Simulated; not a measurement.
**SiS2 (3R-MoS2 type) under strain**

SiS2, 3R-MoS2 type, relaxed with r2SCAN+rVV10. Space group R3m (No. 160), trigonal; conventional cell a = 3.227 Å, c = 18.030 Å, 18.06 Å³ an atom. Around Si lie 6 S at 2.36 Å; around S lie 3 Si at 2.36 Å.

The axes x, y and z are those of this cell:
```xyz
3
Lattice="1.6133 0.9314 6.0099 -1.6133 0.9314 6.0099 0.0000 -1.8628 6.0099" Properties=species:S:1:pos:R:3 pbc="T T T"
Si    0.0000    0.0000    0.0000
S     0.0000    0.0000    7.4578
S     0.0000    0.0000    4.5620
```

Unstrained: With r2SCAN the valence top lies at T and the conduction bottom at k = (0.203, 0.203, -0.312), 0.348 eV higher; the smallest vertical gap, at k = (0.200, 0.200, -0.300), is 1.338 eV. With HSE06 the valence top lies at T and the conduction bottom at k = (0.203, 0.203, -0.312), 0.774 eV higher; the smallest vertical gap, at k = (1/6, 1/6, -1/3), is 1.853 eV. Meshes: r2SCAN 10×10×10, HSE06 6×6×6. Strains are changes of length per length. After each strain the atoms were relaxed again with r2SCAN+rVV10 within the symmetry that the strain leaves, so tilts or polar shifts that break it weren't tested; points keep the names that they have in the unstrained zone. (Calculated; spin-unpolarised; the phase may be known or hypothetical.)

Changes of the least gap in eV (an overlap counts as a negative gap):
```json
{"strain": "epitaxial +1.0 % in the xy plane, free normal strain -0.47 %", "volume change (%)": "+1.5", "space group": "R3m", "r2SCAN": "+0.046", "HSE06": "+0.040"}
{"strain": "isotropic +1.5 % on every length", "volume change (%)": "+4.6", "space group": "R3m", "r2SCAN": "+0.070", "HSE06": "–"}
{"strain": "epitaxial -1.0 % in the xy plane, free normal strain +0.30 %", "volume change (%)": "-1.7", "space group": "R3m", "r2SCAN": "-0.062", "HSE06": "-0.055"}
{"strain": "uniaxial +4.0 % along z", "volume change (%)": "+4.0", "space group": "R3m", "r2SCAN": "+0.011", "HSE06": "+0.020"}
```

Epitaxial +1.0 % in the xy plane, free normal strain -0.47 %. HSE06: the gap goes from 0.774 to 0.814 eV (+0.040 eV); the edges go from T → (0.203, 0.203, -0.312) to T → (0.206, 0.206, -0.310).

Isotropic +1.5 % on every length. r2SCAN: the gap goes from 0.348 to 0.418 eV (+0.070 eV); the edges go from T → (0.203, 0.203, -0.312) to T → (0.198, 0.198, -0.312).

Epitaxial -1.0 % in the xy plane, free normal strain +0.30 %. HSE06: the gap goes from 0.774 to 0.719 eV (-0.055 eV); the edges go from T → (0.203, 0.203, -0.312) to T → (0.201, 0.201, -0.315).

Uniaxial +4.0 % along z, other directions held. HSE06: the gap goes from 0.774 to 0.794 eV (+0.020 eV); the edges go from T → (0.203, 0.203, -0.312) to T → (0.180, 0.180, -0.328).

Where an edge lies off the special points, it is a point of the mesh or the k point where a search put PBE's edge or least direct gap, reused for the other functionals, whose own edges may lie a little apart.

Coordinates of k points refer to the reciprocal vectors of the primitive cell of the runs.

Wall-clock times with 3 atoms in the input: r2SCAN single point (5 runs), 20 to 26 s each; HSE06 single point (4 runs), 3.6 to 3.9 min each. They ran on 2 threads of Arm Neoverse N1. Launch command: `dft run input.yaml --threads 2 --pin off --max-ram 2211MiB --backend cpu --events-out ev --progress --plain --runs-dir out`. Each time covers all that its run computed. The hosts were shared, and the program was a development build.
